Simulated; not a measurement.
How far is this MgCd₅S₆ from the hull?

Method: DFT PBE, scalar-relativistic, plane waves, PAW. All cells share a 420 eV cutoff and Γ-centred k meshes spaced at most about 0.3 Å⁻¹ (2π included). No spin polarisation.

Energies over the elements count from the elements' standard structures at the same level, with no fitted energy shifts.

All energies are static (0 K, no zero-point motion). The reference form of S is held partly by dispersion forces, which this level lacks.

The competitors are the elements and 16 reference phases of this chemical system (from databases or known types, among them Cd2S, CdS, CdS2, Mg15Cd, Mg2Cd, Mg3Cd, Mg5Cd, Mg7Cd), relaxed at the same level; other known phases may be missing.

The candidate was reached from: Mg and Cd ordered on zinc blende sites.

```
Mg Cd S
1.0
     4.16801    0.00000    0.00000
     0.00000    4.16801    0.00000
     0.00000    0.00000   17.62007
Mg Cd S
1 5 6
Direct
  0.50000 0.50000 0.00000
  0.00000 0.00000 0.83891
  0.00000 0.00000 0.16109
  0.50000 0.50000 0.33055
  0.00000 0.00000 0.50000
  0.50000 0.50000 0.66945
  0.50000 0.00000 0.07610
  0.00000 0.50000 0.24585
  0.50000 0.00000 0.41528
  0.00000 0.50000 0.58472
  0.50000 0.00000 0.75415
  0.00000 0.50000 0.92390
```

**Question.** Is it stable, and against what?

**Answer.** Too close to call. Its formation energy is -0.786 eV/atom. The lowest competing mixture at this composition is this:

| phase | space group | source | share of atoms | ΔE_f (eV/atom) |
| --- | --- | --- | --- | --- |
| CdS | P6_3mc (No. 186) | COD | 0.8333 | -0.660 |
| MgS | Fm-3m (No. 225) | textbook type | 0.1667 | -1.444 |

The mixture lies at -0.791 eV/atom, and the candidate lies level with it within the noise. The candidate matches no cell in the subsets of the Crystallography Open Database and the Materials Project at hand.
